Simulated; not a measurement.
ReSe$_{2}$: one input, then a changed one

The structure comes from a relaxation in the same program, started in the fluorite type, and has space group Fm-3m. Whether it is a known phase or the ground state wasn't checked.

First run: DFT, PBE, PAW with the program's default frozen-core files, scalar-relativistic.

Command: `dft run input.yaml --threads 1 --pin off --max-ram 3072MiB --backend cpu --events-out ev --progress --plain --runs-dir out` The run took 21 s on 1 thread of Intel(R) Xeon(R) Platinum 8559C (Emerald Rapids) (shared host), peak memory 0.51 GiB.

```yaml
crystal:
  lattice:
    - [0.0, 3.0428812163, 3.0428812163]
    - [3.0428812163, 0.0, 3.0428812163]
    - [3.0428812163, 3.0428812163, 0.0]
  atoms:
    - { symbol: Re, position: [0.0, 0.0, 0.0] }
    - { symbol: Se, position: [0.25, 0.25, 0.25] }
    - { symbol: Se, position: [0.75, 0.75, 0.75] }
kpoints:
  mp_grid: { grid: [10, 10, 10] }
  band_path:
    path:
      - [0.0, 0.0, 0.0]
      - [0.5, 0.0, 0.5]
      - [0.625, 0.25, 0.625]
      - [0.375, 0.375, 0.75]
      - [0.0, 0.0, 0.0]
      - [0.5, 0.5, 0.5]
      - [0.5, 0.25, 0.75]
      - [0.5, 0.0, 0.5]
    npoints: 14
scf:
  occupations: { method: fermi_dirac, width: 0.03 }
hamiltonian:
  xc: pbe
  pseudopotentials: { kind: paw }
output:
  forces: true
  stress: true
  eigenvalues: true
  efg: { contact_densities: true }
  populations: true
  bader: true
  dos: { projected: true, de: 0.2, e_range: [-14, 8] }
  write_density: true
  write_potential: true
  elf: true
  volumetric_format: npy
```

Result: converged; pressure 0.03 GPa; 6 SCF iterations.

Spin polarisation is left out, and whether a magnetic state lies lower isn't shown here.

Spin–orbit coupling is left out, though it moves levels of the heavy atoms by tenths of an eV or more.

The input is then changed:

```diff
@@ -5,7 +5,7 @@
     - [3.0428812163, 3.0428812163, 0.0]
   atoms:
-    - { symbol: Re, position: [0.0, 0.0, 0.0] }
-    - { symbol: Se, position: [0.25, 0.25, 0.25] }
-    - { symbol: Se, position: [0.75, 0.75, 0.75] }
+    - { symbol: Re, position: [0.0, 0.0, 0.0], spin: 0.5 }
+    - { symbol: Se, position: [0.25, 0.25, 0.25], spin: -1.0 }
+    - { symbol: Se, position: [0.75, 0.75, 0.75], spin: 2.0 }
 kpoints:
   mp_grid: { grid: [10, 10, 10] }
@@ -22,5 +22,5 @@
     npoints: 14
 scf:
-  occupations: { method: fermi_dirac, width: 0.03 }
+  occupations: { method: tetrahedron }
 hamiltonian:
   xc: pbe
@@ -32,9 +32,5 @@
   efg: { contact_densities: true }
   populations: true
-  bader: true
-  dos: { projected: true, de: 0.2, e_range: [-14, 8] }
-  write_density: true
-  write_potential: true
-  elf: true
-  volumetric_format: npy
+magnetization:
+  spin_polarized: true
```

Q: Predict the outcome of the changed run.

A: It converged; pressure -0.09 GPa; moment 0.01 μB; 23 SCF iterations.

The results part of its log:

```
SCF 1 converged in 23 iterations: F = -21805.667951 eV  dr2 = 5.02e-12
  greatest PAW one-centre occupation: 1.000 electrons in one spin orbital (limit 2), on the Se atom at site 1 (counted from 0), in its partial waves of l = 2
this state was not tested for a lower state beside it, because cold or Methfessel-Paxton smearing, or corrected tetrahedra, fill the levels in a way that the test cannot read (fill_not_monotonic; see scf.lower_state_search)
NSCF: frozen V_eff on 99 k-points
SCF converged after 23 iterations
Magnetization: 0.0093 μB (23.5047 up, 23.4953 down)
Absolute magnetization: 0.0103 μB (∫|ρ↑−ρ↓|, with the PAW one-centre terms)
Spin contamination: 0.0001 ħ² per cell (⟨S²⟩ above its minimum at these occupations)
Per-site moments (μB) at R_I (Å): [(0.006802311402956221, 1.087025129030895), (-4.7466636621069035e-5, 1.0870251290308952), (-4.709350024290471e-5, 1.087025129030895)]
Free energy (F): -21805.667951 eV
Harris-Foulkes:  -21805.667951 eV  (|F-HF|=7.28e-12)
Internal energy: -21805.667476 eV  (E = F + TS)
E sigma→0 (E₀):  -21805.667951 eV
Entropy (-TS):   -0.000475 eV (-0.158 meV/atom)
Fermi energy:    14.307993 eV
--- Per-component energies (eV) ---
  E_band       = -803.778869
  E_kinetic    = 777.046234
  E_local      = -5328.545277  (includes V_loc(G=0)·N_el)
  E_nonlocal   = -1136.785783
  E_hartree    = 2546.976264
  E_xc         = -611.359354
  E_vxc        = -499.516898  (∫ρ·V_xc dr)
  E_paw        = -12484.517693  (= ΣΔE_a)
  E_vpaw       = 290.071636  (= ΣTr[D̂ρ^β])
  E_aug_tail   = -0.001190  (compensation charges beyond the density's cutoff)
  E_ewald      = -5568.480676
  E_smearing   = -0.000475  (= −TS)
  E_closure    = -0.000000  (closes the sum)
  Σ components = -21805.667951   (vs F -21805.667951, Δ=0.00e0)
--- Forces (eV/Å), atoms counted from 1 ---
  atom   1  Re    -0.00000000     0.00000000    -0.00000000
  atom   2  Se     0.00000000    -0.00000000    -0.00000000
  atom   3  Se    -0.00000000     0.00000000     0.00000000
  max |Σ_I F_I| component: 9.25e-18 eV/Å
--- Stress (GPa, compression-positive) ---
       -0.087289       0.000000      -0.000000
        0.000000      -0.087289      -0.000000
       -0.000000      -0.000000      -0.087289
  P = ⅓ Tr σ = -0.0873 GPa (-0.873 kbar)
--- PAW observables at the nuclei: V_zz in 10²¹ V/m², potentials from the cell's mean, atoms counted from 1 ---
  atom   1  Re V_zz =    -0.000000   η = 0.0000   by run symmetry: forbidden
            electrostatic potential = -15129.898955 V   contact ρ = 9543374.924954 e/Å³   contact ρ_s (e/Å³): all electrons +0.004167, valence +0.018517
  atom   2  Se V_zz =    +0.000000   η = 0.0000   by run symmetry: forbidden
            electrostatic potential = -4716.637205 V   contact ρ = 262891.436398 e/Å³   contact ρ_s (e/Å³): all electrons -0.009281, valence -0.008779
  atom   3  Se V_zz =    -0.000000   η = 0.0000   by run symmetry: forbidden
            electrostatic potential = -4716.637203 V   contact ρ = 262891.436395 e/Å³   contact ρ_s (e/Å³): all electrons -0.009279, valence -0.008777
--- Band table (eV; the first three rows and the last of 94) ---
  k-point 0 ↑: bands = ["-65.2138", "-33.9983", "-33.9983", "-33.9963", "-33.9963", "-33.9963", "-33.9893", "-33.9893", "-33.9893", "-33.9818", "-33.9818", "-27.1325", "-27.1325", "-27.1325", "-1.5505", "3.0592", "8.3360", "8.3360", "8.3360", "13.1490", "13.1490", "14.0488", "14.0488", "14.0488", "18.3784", "18.3784", "18.3784", "18.7471", "18.7471", "18.7471", "18.8923"]
  k-point 1 ↑: bands = ["-65.2138", "-33.9979", "-33.9979", "-33.9961", "-33.9961", "-33.9960", "-33.9894", "-33.9894", "-33.9894", "-33.9822", "-33.9822", "-27.1340", "-27.1328", "-27.1328", "-1.4510", "2.8509", "8.4082", "8.4082", "8.6548", "12.7411", "12.7411", "13.4879", "14.3477", "14.3477", "17.1962", "17.9194", "17.9194", "19.2112", "19.4050", "19.4050", "20.0720"]
  k-point 2 ↑: bands = ["-65.2138", "-33.9968", "-33.9968", "-33.9956", "-33.9956", "-33.9950", "-33.9899", "-33.9898", "-33.9898", "-33.9833", "-33.9833", "-27.1378", "-27.1334", "-27.1334", "-1.1635", "2.3535", "8.6097", "8.6097", "9.4295", "12.1490", "12.1490", "12.3088", "14.4915", "14.4915", "16.1910", "17.6994", "17.6994", "19.7816", "20.3576", "20.3576", "21.4989"]
  k-point 46 ↓: bands = ["-65.2102", "-33.9955", "-33.9943", "-33.9939", "-33.9933", "-33.9925", "-33.9922", "-33.9909", "-33.9900", "-33.9864", "-33.9846", "-27.1402", "-27.1372", "-27.1339", "0.6230", "0.8906", "7.0333", "8.0377", "10.1067", "10.9683", "11.8652", "13.6733", "14.3329", "15.5137", "15.8184", "16.3468", "18.6209", "19.5374", "21.2578", "22.9479", "23.8995"]
--- Löwdin populations: 3 sites ---
  site symbol       q [e]    m [muB]
     0     Re     14.7939     0.0091
     1     Se     15.9782    -0.0001
     2     Se     15.9782    -0.0001
  spilling = 0.005311 (of n_electrons = 47.000000)
```
